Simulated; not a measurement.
# Band structure of GeS2

```yaml
crystal:
  lattice:
    - [0.00000, 3.11105, 3.11105]
    - [3.11105, 0.00000, 3.11105]
    - [3.11105, 3.11105, 0.00000]
  atoms:
    - { symbol: Ge, position: [0.00000, 0.00000, 0.00000] }
    - { symbol: S, position: [0.25000, 0.25000, 0.25000] }
    - { symbol: S, position: [0.75000, 0.75000, 0.75000] }
```

Atom numbers follow the list: Ge1, S2, S3.

The cell was built from the fluorite type and relaxed in the same program, and has space group Fm-3m; it needn't be a known or the stable phase.

Level of theory: DFT, PBE, all-electron LAPW, scalar-relativistic.

Settings: a Γ-centred 12×12×12 k mesh, Fermi–Dirac smearing of 0.05 eV, basis error target 1 meV/atom, no spin polarisation.

Points in fractions of the reciprocal vectors of this cell: Γ (0, 0, 0), X (0.5, 0, 0.5), U (0.625, 0.25, 0.625), K (0.375, 0.375, 0.75), L (0.5, 0.5, 0.5), W (0.5, 0.25, 0.75). The path joins them by straight lines in the order Γ–X–U–K–Γ–L–W–X; legs that retrace an earlier one aren't tabulated. Energies are in eV from the Fermi level.

(1) List the levels at X between -8 and 2 eV.

(2) List the levels at Γ between -8 and 2 eV.

(3) List the levels at L between -8 and 2 eV.

(4) What is the band gap?

## Answers

(1) -5.14 (×2), -1.59, 0.28 (×2), 0.94.

(2) -4.08, -3.19 (×3), -1.57 (×3).

(3) -7.04, -3.50 (×2), -2.91, -2.31 (×2), 1.10.

(4) none: bands cross the Fermi level, a metal.

The run behind this (3 atoms in its input) needed 32 s of wall time on one thread of Arm Neoverse V1, with a peak memory of 0.43 GiB. Launch command: `dft run input.yaml --threads 1 --pin off --max-ram 3072MiB --backend cpu --events-out ev --progress --plain --runs-dir out`. The host was shared, and the program was a development build.
